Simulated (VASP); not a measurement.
From an unnamed-code input to VASP: BeSe (zincblende)

Unnamed-code input

```yaml
crystal:
  lattice:
    - [0.0, 2.5810353745, 2.5810353745]
    - [2.5810353745, 0.0, 2.5810353745]
    - [2.5810353745, 2.5810353745, 0.0]
  atoms:
    - { symbol: Be, position: [0.0, 0.0, 0.0] }
    - { symbol: Se, position: [0.25, 0.25, 0.25] }
kpoints:
  mp_grid: { grid: [8, 8, 8] }
  band_path:
    path:
      - [0.0, 0.0, 0.0]
      - [-0.5, -0.5, 0.0]
      - [-0.375, -0.375, 0.25]
      - [-0.375, 0.0, 0.375]
      - [0.0, 0.0, 0.5]
      - [-0.5, -0.25, 0.25]
      - [0.0, 0.5, 0.5]
    npoints: 1
hamiltonian:
  xc: pbe
scf:
  occupations: { method: fermi_dirac, width: 0.02 }
  n_extra_bands: 4
output:
  forces: true
  stress: true
  eigenvalues: true
  write_density: true
  write_potential: true
  elf: true
  volumetric_format: npy
```

Task: Write VASP inputs for this cell and level of theory.

Result: 

INCAR

```
ISIF = 2
LELF = .TRUE.
SIGMA = 0.02
EDIFF = 1E-7
NSW = 0
LASPH = .TRUE.
LWAVE = .FALSE.
PREC = Accurate
ISMEAR = -1
NELM = 120
GGA = PE
IBRION = -1
LREAL = .FALSE.
NBANDS = 11
ENCUT = 520
LCHARG = .TRUE.
```

KPOINTS

```
KPOINTS created by Atomic Simulation Environment
0
Gamma
8 8 8
0 0 0
```

KPOINTS_OPT

```
special points
7
Reciprocal
0.0000000000 0.0000000000 0.0000000000 1
-0.5000000000 -0.5000000000 0.0000000000 1
-0.3750000000 -0.3750000000 0.2500000000 1
-0.3750000000 0.0000000000 0.3750000000 1
0.0000000000 0.0000000000 0.5000000000 1
-0.5000000000 -0.2500000000 0.2500000000 1
0.0000000000 0.5000000000 0.5000000000 1
```

POSCAR

```
Be Se
 1.0000000000000000
    -0.0000000000000000    2.5810353744964103    2.5810353744964103
     2.5810353744964103    0.0000000000000000    2.5810353744964103
     2.5810353744964103    2.5810353744964103    0.0000000000000000
 Be  Se
   1   1
Cartesian
  0.0000000000000000  0.0000000000000000 -0.0000000000000000
  1.2905176872482054  1.2905176872482054  1.2905176872482054
```

VASP ran with the recommended PBE PAW datasets (8 valence electrons in the cell). Other inputs would serve too.

```json
{"": "gap between bands v and c", "unnamed code": "2.66 eV", "VASP": "2.64 eV"}
{"": "least direct gap", "unnamed code": "4.29 eV", "VASP": "4.29 eV"}
{"": "pressure", "unnamed code": "0.7 GPa", "VASP": "0.9 GPa"}
```

Each program uses its own PAW datasets. VASP's cell holds 8 valence electrons and the unnamed code's 18. The unnamed code's stress includes a Pulay correction; VASP's doesn't.

Run time: the PBE single point behind this (2 atoms in its input) needed 11 s of wall time on one MPI rank of Intel Xeon Platinum 8488C. The command was `mpirun -np 1 vasp_std`. The host was shared with other jobs, which can slow a run.
